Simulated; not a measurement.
All numbers below come from an electronic-structure code, DFT PBE, scalar-relativistic, plane waves, PAW. All cells share a 420 eV cutoff and Γ-centred k meshes spaced about 0.3 Å⁻¹ or finer (0.25 for metals, 2π included). No spin polarisation.

These relaxed cells of Ta₄Al all derive from the bcc lattice, more or less distorted, and differ in how Ta and Al are arranged on its sites.

Cell 1.

```xyz
5
Lattice="0.0000 2.2921 11.3897 1.7046 0.0000 11.3897 1.7046 2.2921 0.0000" Properties=species:S:1:pos:R:3 pbc="T T T"
Ta    1.7046    2.2921    4.5269
Ta    1.7046    2.2921   13.6069
Ta    1.7046    2.2921   18.2525
Ta    1.7046    2.2921    9.1726
Al    0.0000    0.0000    0.0000
```

Cell 2.

```xyz
5
Lattice="-1.7015 1.7015 7.6454 1.7015 -1.7015 7.6454 1.7015 1.7015 -7.6454" Properties=species:S:1:pos:R:3 pbc="T T T"
Ta    0.0000    0.0000    3.0086
Ta    0.0000    0.0000   12.2822
Ta    0.0000    0.0000    9.1074
Ta    0.0000    0.0000    6.1835
Al    0.0000    0.0000    0.0000
```

Cell 3.

```xyz
5
Lattice="2.3355 1.3484 4.7334 -2.3355 1.3484 4.7334 0.0000 -2.6968 4.7334" Properties=species:S:1:pos:R:3 pbc="T T T"
Ta    0.0000    0.0000    5.6956
Ta    0.0000    0.0000    8.5046
Ta    0.0000    0.0000   11.3256
Ta    0.0000    0.0000    2.8745
Al    0.0000    0.0000    0.0000
```

**Question.** Rank the orderings by energy per atom.

**Answer.** Cell 2 (I4/mmm) is lowest; cell 1 (Fmmm) lies 35 meV/atom higher and cell 3 (R-3m) lies 96 meV/atom higher. Cell 2, 17.7 Å³/atom, no gap on its mesh: Ta on its first site has 8 Ta at 2.86–2.91 Å, 1 Al at 3.01 Å, 1 Ta at 3.17 Å and 4 Ta at 3.40 Å; Ta on its second site has 4 Al at 2.82 Å, 5 Ta at 2.86–2.92 Å, 1 Ta at 3.17 Å and 4 Ta at 3.40 Å; around Al lie 8 Ta at 2.82 Å, 2 Ta at 3.01 Å and 4 Al at 3.40 Å. Cell 1, 17.8 Å³/atom, no gap on its mesh: around Ta on its first site lie 8 Ta at 2.86–2.89 Å and 6 Ta at 3.25–3.41 Å; Ta on its second site is surrounded by 2 Al at 2.80 Å, 6 Ta at 2.86–2.87 Å, 2 Al at 3.19 Å and 4 Ta at 3.25–3.41 Å; Al has 4 Ta at 2.80 Å, 4 Al at 2.86 Å, 4 Ta at 3.19 Å and 2 Al at 3.41 Å. Cell 3, 17.9 Å³/atom, no gap on its mesh: Ta on its first site is surrounded by 5 Ta at 2.81–2.84 Å, 3 Al at 2.86 Å and 6 Ta at 3.31 Å; Ta on its second site is surrounded by 7 Ta at 2.82–2.88 Å, 1 Al at 2.87 Å, 3 Al at 3.28 Å and 3 Ta at 3.31 Å; around Al lie 8 Ta at 2.86–2.87 Å and 6 Ta at 3.28 Å.

These runs have no spin–orbit coupling, which can matter for Ta. With atoms moved at random, cell 1 and cell 2 came back. Cell 3 had no clear such test and can be a saddle point. Other orderings may lie lower. Some structure types and database cells were kept out of the candidates from the start, so a known form may be missing.

Wall times, where recorded: PBE cell relaxation (3 runs, 5 atoms), 93 s to 4.3 min each on one thread; PBE phonon run, 5.6 min on 3 threads. They ran on Intel Xeon at 2.7 GHz. Launch command of the longest: `dft run input.yaml --threads 3 --pin off --max-ram 7680MiB --backend cpu --events-out ev --progress --plain --runs-dir out`. This isn't a like-for-like benchmark. The hosts were shared, so the times are rough. The program was a development build.
